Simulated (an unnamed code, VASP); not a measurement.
## Two plane-wave programs on Si

INCAR

```
ALGO = Normal
EDIFF = 1E-6
EDIFFG = -0.04
ENCUT = 600
GGA = PE
IBRION = 2
ISIF = 3
ISMEAR = 0
LASPH = T
LCHARG = F
LREAL = F
LWAVE = F
NELM = 60
NSW = 90
PREC = Accurate
SIGMA = 0.1
```

Contents of KPOINTS:

```
k-points
0
Gamma
  6 6 6
```

The input POSCAR:

```
Si
1.0
    2.7638942892      0.0000000000      0.0000000000
    0.0000000000      2.7638942892      0.0000000000
    0.0000000000      0.0000000000      2.7638942892
Si
1
Direct
    0.0000000000      0.0000000000      0.0000000000
```

Input for the unnamed code:

```yaml
crystal:
  lattice:
    - [2.7638942892, 0.0, 0.0]
    - [0.0, 2.7638942892, 0.0]
    - [0.0, 0.0, 2.7638942892]
  atoms:
    - { symbol: Si, position: [0.0, 0.0, 0.0] }
basis:
  ecutwfc: 420
kpoints:
  mp_grid: { grid: [6, 6, 6] }
hamiltonian:
  xc: pbe
scf:
  occupations: { method: gaussian, width: 0.1 }
  lower_state_search: "off"
output:
  forces: true
  stress: true
  eigenvalues: true
relax:
  adjacent_minimum: "off"
  f_tol: 0.04
  max_steps: 70
  cell: { stress_tol: 0.4 }
```

Alike in both runs: task relaxation of cell and atoms; functional PBE; k mesh 6 × 6 × 6; occupations gaussian, width 0.1 eV; no spin polarisation.

|  | VASP | unnamed code |
| --- | --- | --- |
| version | VASP 6.6.1 | unnamed code |
| potentials or method | VASP PAW PBE potentials, release 64 (Si) | scalar-relativistic, plane waves, PAW |
| plane-wave cutoff (eV) | 600 | 420 |
| valence electrons in the cell | 4 | 4 |

The unnamed code gave:

```
gap on the k mesh at the Fermi level, each at its own relaxed structure (eV) : none
relaxed volume (Å³/atom)                                                     : 16.18
relaxed cell length with the largest relative difference (Å)                 : 2.530
energy change over the relaxation (meV/atom)                                 : -297
```

Task: Which values does VASP return?

Result: gap on the k mesh at the Fermi level, each at its own relaxed structure (eV): none; relaxed volume (Å³/atom): 16.16; relaxed cell length with the largest relative difference (Å): 2.528; energy change over the relaxation (meV/atom): -298.

A gap of «none» marks a metal or a gap that the smearing closes.

Caveats: the k mesh is coarse (spacing up to 0.38 Å⁻¹), so the values aren't converged; the volume moved by over 15 % (VASP).
